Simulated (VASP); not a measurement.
Crystal: HfMg2O4.

```
Mg Hf O
1.0
    -1.80638    1.80638    5.80106
     1.80638   -1.80638    5.80106
     1.80638    1.80638   -5.80106
Mg Hf O
2 1 4
Direct
  0.64605 0.64605 0.00000
  0.35395 0.35395 0.00000
  0.00000 0.00000 0.00000
  0.84534 0.84534 0.00000
  0.15466 0.15466 0.00000
  0.00000 0.50000 0.50000
  0.50000 0.00000 0.50000
```

The cell was built by a generator and needn't be a form met in nature.

```yaml
Program: VASP 6.6.1
Task: relaxation of cell and atoms
Functional: PBE
Potentials_or_basis: VASP PAW PBE potentials, release 64 (Mg, Hf_pv, O)
Cutoff: 520 eV
k_mesh: 5 × 5 × 5
Occupations: gaussian, width 0.15 eV
Spin: no spin polarisation
```

At the start: pressure 70.9 GPa; volume 10.82 Å³/atom.

**Question.** Where does the relaxation end?

**Answer.** Over 14 steps the energy falls by 939.8 meV/atom and the volume is 13.01 Å³/atom (+20.3 %); space group I4/mmm (No. 139, to 0.05 Å).

Step by step:
| step | energy change (eV) | largest force (eV/Å) | pressure (GPa) | volume (Å³) |
| --- | --- | --- | --- | --- |
| 1 | 0.0000 | 12.2758 | 70.94 | 75.72 |
| 2 | 2.5611 | 2.1811 | -33.57 | 141.25 |
| 3 | -5.2529 | 1.8220 | -8.57 | 97.80 |
| 4 | -5.3766 | 1.7652 | -4.68 | 95.31 |
| 5 | -5.4157 | 1.6997 | -0.23 | 92.85 |
| 6 | -6.4461 | 0.7805 | -5.29 | 95.00 |
| 7 | -6.4584 | 0.8185 | -5.06 | 95.16 |
| 8 | -6.5080 | 1.0633 | 3.51 | 90.29 |
| 9 | -6.5335 | 0.6082 | 0.05 | 92.00 |
| 10 | -6.5582 | 0.2919 | 0.17 | 91.42 |
| 11 | -6.5583 | 0.2811 | -0.09 | 91.39 |
| 12 | -6.5701 | 0.0906 | 0.17 | 91.14 |
| 13 | -6.5733 | 0.2797 | 0.37 | 90.91 |
| 14 | -6.5784 | 0.0596 | -0.06 | 91.06 |

Final structure:
```
Mg Hf O
1.0
    -2.02544    2.02544    5.54934
     2.02544   -2.02544    5.54934
     2.02544    2.02544   -5.54934
Mg Hf O
2 1 4
Cartesian
  2.0254 2.0254 1.6423
  0.0000 0.0000 3.9070
  0.0000 0.0000 11.0987
  0.0000 0.0000 9.0700
  0.0000 0.0000 2.0287
  0.0000 2.0254 5.5493
  2.0254 0.0000 5.5493
```

Caveat: the k mesh is coarse (spacing up to 0.49 Å⁻¹), so the values aren't converged; the volume moved by over 15 % at a fixed basis, so the end points are rough.

The PBE cell relaxation behind this (7 atoms in its input) took 2.3 min (wall time) on one MPI rank of Intel Xeon 6975P-C (Granite Rapids). Command: `mpirun -np 1 vasp_std > vasp.out`. The host was shared, so the time is rough.
